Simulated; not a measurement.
# SnS: a single-point run

Wanted: a converged single-point run for SnS, and a check of what comes out. The structure is shown as the input types it. The cell is built on a prototype (zincblende) and needn't be the phase found in nature.

Program: an electronic-structure code. Level of theory: density functional or hybrid calculation with the settings of its input, plane waves (as first typed). These are calculated values, not measurements.

2 further runs of the same task are left out: 1 for a known fault of the program, 1 that didn't finish.

## (1) Starting point

The structure is cubic, space group F-43m (No. 216). Conventional cell: a = 6.480 Å, b = 6.480 Å, c = 6.480 Å, α = 90.00°, β = 90.00°, γ = 90.00°. Sn (site symmetry -43m) is surrounded by 4 S at 2.81 Å. Around S (site symmetry -43m) lie 4 Sn at 2.81 Å.

As a file:

```
CELL_PARAMETERS angstrom
0.00000 3.24013 3.24013
3.24013 0.00000 3.24013
3.24013 3.24013 0.00000
ATOMIC_POSITIONS crystal
Sn 0.00000 0.00000 0.00000
S 0.25000 0.25000 0.25000
```

## (2) Running it

Contents of input.yaml:

```yaml
crystal:
  lattice:
    - [0.0, 3.240125572, 3.240125572]
    - [3.240125572, 0.0, 3.240125572]
    - [3.240125572, 3.240125572, 0.0]
  atoms:
    - { symbol: Sn, position: [0.0, 0.0, 0.0] }
    - { symbol: S, position: [0.25, 0.25, 0.25] }
kpoints:
  mp_grid: { grid: [2, 4, 6] }
hamiltonian:
  xc: pbe
scf:
  occupations: { method: fixed }
  n_extra_bands: 4
output:
  forces: true
  stress: true
  eigenvalues: true
```

On the command line:

```sh
dft run input.yaml --threads 4 --pin off --max-ram 3686MiB --backend cpu --events-out ev --progress --plain --runs-dir out
```

Q: Will this input give a usable result? If not, why, and what should change?

The run converged and reported no error, with warnings (symmetry narrowed by mesh). Its log warns: «crystal.symmetry: narrowed to the stabiliser of the k-point mesh — unitary ops 24 → 2; excluded 22 operations that carry a point of the 2×4×6 mesh (shift [0, 0 ...»

In the input, kpoints.mp_grid.grid is [2, 4, 6]. Unequal divisions along equivalent axes break the crystal's symmetry in the sampling.

Run again and compare: set kpoints.mp_grid.grid to [6, 6, 6].

Of two timed runs behind this (inputs of 2 atoms), the shorter took 1.6 s of wall time and the longer 2.1 s, on 4 threads (processor not recorded). Of these: PBE single point, 1.6 s. The program was a development build.
